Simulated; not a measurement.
A relaxation of cell and atoms of SnSe2 placed in the structure of CrSi2 (space group No. 139) with the program, at the level PBEsol. It starts from a guessed cell.

```yaml
crystal:
  lattice:
    - [-2.03911731, 2.03911731, 4.98479214]
    - [2.03911731, -2.03911731, 4.98479214]
    - [2.03911731, 2.03911731, -4.98479214]
  atoms:
    - { symbol: Sn, position: [0.0, 0.0, 0.0] }
    - { symbol: Se, position: [0.66261389, 0.66261389, 0.0] }
    - { symbol: Se, position: [0.33738611, 0.33738611, 0.0] }
kpoints:
  mp_grid: { grid: [8, 8, 8] }
hamiltonian:
  xc: pbesol
scf:
  occupations: { method: fermi_dirac, width: 0.03 }
relax:
  f_tol: 0.01
  cell: {}
  max_steps: 120
```

The trajectory has 11 recorded frames, each with positions in Å and forces in eV/Å. The last, and any step after a large change of cell, is solved on a basis re-selected at its cell; pressure is positive in compression.

Step 1: energy 0.0 meV/atom from step 1, largest force component 0.498 eV/Å, pressure -8.16 GPa
```xyz
3
Lattice="-2.0391 2.0391 4.9848 2.0391 -2.0391 4.9848 2.0391 2.0391 -4.9848" Properties=species:S:1:pos:R:3:forces:R:3 pbc="T T T"
Sn    0.0000    0.0000    0.0000    0.0000    0.0000    0.0000
Se    0.0000    0.0000    6.6060    0.0000    0.0000   -0.4982
Se    0.0000    0.0000    3.3636    0.0000    0.0000    0.4982
```

Step 2: energy -163.2 meV/atom from step 1, largest force component 0.671 eV/Å, pressure -2.68 GPa
```xyz
3
Lattice="-1.9471 1.9471 4.7423 1.9471 -1.9471 4.7423 1.9471 1.9471 -4.7423" Properties=species:S:1:pos:R:3:forces:R:3 pbc="T T T"
Sn    0.0000    0.0000    0.0000    0.0000    0.0000    0.0000
Se    0.0000    0.0000    6.2160    0.0000    0.0000   -0.6713
Se    0.0000    0.0000    3.2685    0.0000    0.0000    0.6713
```

Step 3: energy -277.0 meV/atom from step 1, largest force component 0.175 eV/Å, pressure +5.52 GPa
```xyz
3
Lattice="-1.9299 1.9299 4.4988 1.9299 -1.9299 4.4988 1.9299 1.9299 -4.4988" Properties=species:S:1:pos:R:3:forces:R:3 pbc="T T T"
Sn    0.0000    0.0000    0.0000    0.0000    0.0000    0.0000
Se    0.0000    0.0000    5.7317    0.0000    0.0000   -0.1752
Se    0.0000    0.0000    3.2660    0.0000    0.0000    0.1752
```

Step 4 (rejected): energy -250.6 meV/atom from step 1, largest force component 2.206 eV/Å, pressure +6.75 GPa
```xyz
3
Lattice="-1.9824 1.9824 4.4587 1.9824 -1.9824 4.4587 1.9824 1.9824 -4.4587" Properties=species:S:1:pos:R:3:forces:R:3 pbc="T T T"
Sn    0.0000    0.0000    0.0000    0.0000    0.0000    0.0000
Se    0.0000    0.0000    5.5905    0.0000    0.0000    2.2061
Se    0.0000    0.0000    3.3270    0.0000    0.0000   -2.2061
```

Step 5: energy -300.0 meV/atom from step 1, largest force component 0.269 eV/Å, pressure +3.27 GPa
```xyz
3
Lattice="-1.9554 1.9554 4.5273 1.9554 -1.9554 4.5273 1.9554 1.9554 -4.5273" Properties=species:S:1:pos:R:3:forces:R:3 pbc="T T T"
Sn    0.0000    0.0000    0.0000    0.0000    0.0000    0.0000
Se    0.0000    0.0000    5.7624    0.0000    0.0000   -0.2687
Se    0.0000    0.0000    3.2923    0.0000    0.0000    0.2687
```

Step 6: energy -321.7 meV/atom from step 1, largest force component 0.072 eV/Å, pressure +1.06 GPa
```xyz
3
Lattice="-1.9867 1.9867 4.6520 1.9867 -1.9867 4.6520 1.9867 1.9867 -4.6520" Properties=species:S:1:pos:R:3:forces:R:3 pbc="T T T"
Sn    0.0000    0.0000    0.0000    0.0000    0.0000    0.0000
Se    0.0000    0.0000    5.8694    0.0000    0.0000   -0.0722
Se    0.0000    0.0000    3.4345    0.0000    0.0000    0.0722
```

Step 7: energy -325.8 meV/atom from step 1, largest force component 0.046 eV/Å, pressure +0.16 GPa
```xyz
3
Lattice="-1.9995 1.9995 4.7526 1.9995 -1.9995 4.7526 1.9995 1.9995 -4.7526" Properties=species:S:1:pos:R:3:forces:R:3 pbc="T T T"
Sn    0.0000    0.0000    0.0000    0.0000    0.0000    0.0000
Se    0.0000    0.0000    5.9644    0.0000    0.0000   -0.0457
Se    0.0000    0.0000    3.5408    0.0000    0.0000    0.0457
```

Step 8: energy -326.2 meV/atom from step 1, largest force component 0.059 eV/Å, pressure -0.06 GPa
```xyz
3
Lattice="-2.0035 2.0035 4.8255 2.0035 -2.0035 4.8255 2.0035 2.0035 -4.8255" Properties=species:S:1:pos:R:3:forces:R:3 pbc="T T T"
Sn    0.0000    0.0000    0.0000    0.0000    0.0000    0.0000
Se    0.0000    0.0000    6.0313    0.0000    0.0000    0.0586
Se    0.0000    0.0000    3.6196    0.0000    0.0000   -0.0586
```

Step 9: energy -326.4 meV/atom from step 1, largest force component 0.000 eV/Å, pressure -0.03 GPa
```xyz
3
Lattice="-2.0014 2.0014 4.8119 2.0014 -2.0014 4.8119 2.0014 2.0014 -4.8119" Properties=species:S:1:pos:R:3:forces:R:3 pbc="T T T"
Sn    0.0000    0.0000    0.0000    0.0000    0.0000    0.0000
Se    0.0000    0.0000    6.0208    0.0000    0.0000   -0.0004
Se    0.0000    0.0000    3.6030    0.0000    0.0000    0.0004
```

Step 10: energy -326.4 meV/atom from step 1, largest force component 0.001 eV/Å, pressure 0.00 GPa
```xyz
3
Lattice="-2.0005 2.0005 4.8164 2.0005 -2.0005 4.8164 2.0005 2.0005 -4.8164" Properties=species:S:1:pos:R:3:forces:R:3 pbc="T T T"
Sn    0.0000    0.0000    0.0000    0.0000    0.0000    0.0000
Se    0.0000    0.0000    6.0254    0.0000    0.0000   -0.0010
Se    0.0000    0.0000    3.6074    0.0000    0.0000    0.0010
```

Step 11: energy -326.1 meV/atom from step 1, largest force component 0.001 eV/Å, pressure 0.00 GPa
```xyz
3
Lattice="-2.0005 2.0005 4.8164 2.0005 -2.0005 4.8164 2.0005 2.0005 -4.8164" Properties=species:S:1:pos:R:3:forces:R:3 pbc="T T T"
Sn    0.0000    0.0000    0.0000    0.0000    0.0000    0.0000
Se    0.0000    0.0000    6.0254    0.0000    0.0000   -0.0008
Se    0.0000    0.0000    3.6074    0.0000    0.0000    0.0008
```

In 10 steps the volume changed by -7.0 %; between the first SCF and the last, each on a basis chosen for its cell, the energy fell by 326 meV an atom. At the end: it is tetragonal, I4/mmm (No. 139); a = 4.001 Å, c = 9.633 Å in the conventional setting, 25.70 Å³ an atom. Around Sn lie 10 Se at 3.08–3.61 Å; around Se lie 1 Se at 2.42 Å and 5 Sn at 3.08–3.61 Å.

Run as `dft run input.yaml --threads 2 --pin off --max-ram 29491MiB --backend cpu --events-out ev --progress --plain --runs-dir out`.

Problem. It ran on 2 threads of AMD EPYC 7R13 Processor (Zen 3) (shared host), load about 0.8 per core. About how long did it take, and how much host memory at the peak?

Solution. About 27 s, with a peak of 0.6 GiB.

All values are calculated for a non-magnetic cell, which may be hypothetical.

Overlapping bands make a metal at that level, for which these meshes are coarse; small forces, stresses and energy differences are uncertain. A small overlap in a semilocal functional can be an artefact that a hybrid or GW lifts.
